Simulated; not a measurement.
## Ni started on a Si site in α-quartz SiO2, 72 atoms, charge −1

All numbers come from an electronic-structure code (PAW, plane waves, no spin–orbit coupling) at the single k point (¼, ¼, ¼) without its symmetry partners. The atoms were relaxed with PBEsol in a fixed cell; other functionals are single points on those atoms unless said otherwise. The valence top and gap of the host come from its small cell on a dense mesh, with the band extrema sought between the mesh points, lined up by the mean potential, PBEsol gap 5.72 eV, HSE06 gap 7.67 eV. The charge correction uses an assumed dielectric constant of 4.5.

Relaxed structure:

```
CELL_PARAMETERS angstrom
9.90164 0.00000 0.00000
-4.95082 8.57507 0.00000
0.00000 0.00000 10.88588
ATOMIC_POSITIONS crystal
Si 0.23868 0.00405 0.17087
Si 0.23078 0.00449 0.67016
Si 0.23089 0.49787 0.16803
Si 0.23611 0.51020 0.66411
Si 0.73005 0.99692 0.16778
Si 0.73575 0.99940 0.66712
Si 0.73701 0.49731 0.16492
Si 0.73445 0.49264 0.66361
Si 0.00421 0.23110 0.33042
Si 0.00366 0.23890 0.82964
Si 0.99927 0.73610 0.33343
Si 0.99651 0.73039 0.83272
Si 0.50995 0.23664 0.33644
Si 0.49751 0.23123 0.83256
Si 0.49243 0.73481 0.33696
Si 0.49688 0.73703 0.83566
Si 0.26675 0.26708 0.00023
Si 0.26298 0.76569 0.00246
Si 0.26199 0.77255 0.50475
Si 0.76533 0.26330 0.99810
Si 0.77210 0.26212 0.49590
Si 0.76089 0.76124 0.00027
Si 0.75875 0.75900 0.50025
Ni 0.27292 0.27321 0.50030
O 0.20956 0.13437 0.10592
O 0.19668 0.13937 0.62901
O 0.20413 0.63219 0.10750
O 0.20475 0.64990 0.61848
O 0.70450 0.13014 0.10374
O 0.70664 0.13030 0.60357
O 0.70454 0.62873 0.10605
O 0.70521 0.62638 0.60553
O 0.37038 0.07549 0.27710
O 0.36382 0.06561 0.77854
O 0.35942 0.57342 0.27662
O 0.36087 0.57654 0.77804
O 0.86000 0.07108 0.27436
O 0.86940 0.07538 0.77212
O 0.86996 0.57416 0.27057
O 0.86399 0.56735 0.77301
O 0.46171 0.30354 0.45136
O 0.42800 0.29620 0.93813
O 0.42274 0.79825 0.44305
O 0.42655 0.79783 0.94318
O 0.93717 0.28993 0.44342
O 0.92694 0.29376 0.93694
O 0.91971 0.79012 0.43758
O 0.92142 0.78958 0.93818
O 0.13911 0.19701 0.37150
O 0.13415 0.20993 0.89448
O 0.13027 0.70718 0.39700
O 0.12971 0.70495 0.89693
O 0.64946 0.20506 0.38216
O 0.63185 0.20447 0.89306
O 0.62619 0.70551 0.39492
O 0.62804 0.70431 0.89473
O 0.06529 0.36433 0.22219
O 0.07494 0.37067 0.72346
O 0.07519 0.86965 0.22834
O 0.07071 0.86014 0.72601
O 0.57644 0.36134 0.22246
O 0.57299 0.35961 0.72387
O 0.56709 0.86447 0.22763
O 0.57393 0.87002 0.73007
O 0.29570 0.42821 0.06246
O 0.30280 0.46193 0.54905
O 0.29377 0.92737 0.06370
O 0.28991 0.93768 0.55719
O 0.79768 0.42700 0.05730
O 0.79797 0.42290 0.55764
O 0.78899 0.92180 0.06216
O 0.78982 0.91992 0.56293
```

Chemical potentials μ are those of reference phases of the elements at zero temperature by the same functional (the usual solids, diamond for C, grey Sn, and the molecules H2, N2, O2, F2, Cl2, Br2 and S8).

```
functional  E(defect) − E(host) − Σ nμ + q·E_VBM (eV)  monopole (eV)  alignment (eV)  formation energy at E_F = VBM (eV)  moment (μB)            wall time, shared host
    PBEsol                                      10.62           0.47           -0.09                               11.00          3.0  12 s on NVIDIA H100 (relaxation)
     HSE06                                      10.68           0.47           -0.10                               11.05          3.0               68 s on NVIDIA H100
```

HSE06 one-electron levels near the gap (the ten most localised at most), from the host's valence top, not corrected for the charge's images:

| level (eV) | spin | filling | atoms sharing it | element of the atom with most weight |
| --- | --- | --- | --- | --- |
| 0.30 | down | 1.00 | 6.9 | O |
| 0.46 | up | 1.00 | 7.6 | O |
| 0.48 | up | 1.00 | 7.2 | O |
| 0.64 | down | 1.00 | 6.0 | O |
| 0.68 | down | 1.00 | 7.2 | Ni |
| 0.76 | up | 1.00 | 7.2 | O |
| 0.99 | down | 1.00 | 6.4 | O |
| 4.96 | down | 0.00 | 1.9 | Ni |
| 4.98 | down | 0.00 | 2.1 | Ni |
| 5.05 | down | 0.00 | 1.9 | Ni |

All elements are taken at their own reference at once; growth conditions shift these energies, within the limits that competing phases set.

One k point and a cell of this size can leave errors of several tenths of an eV in such numbers.
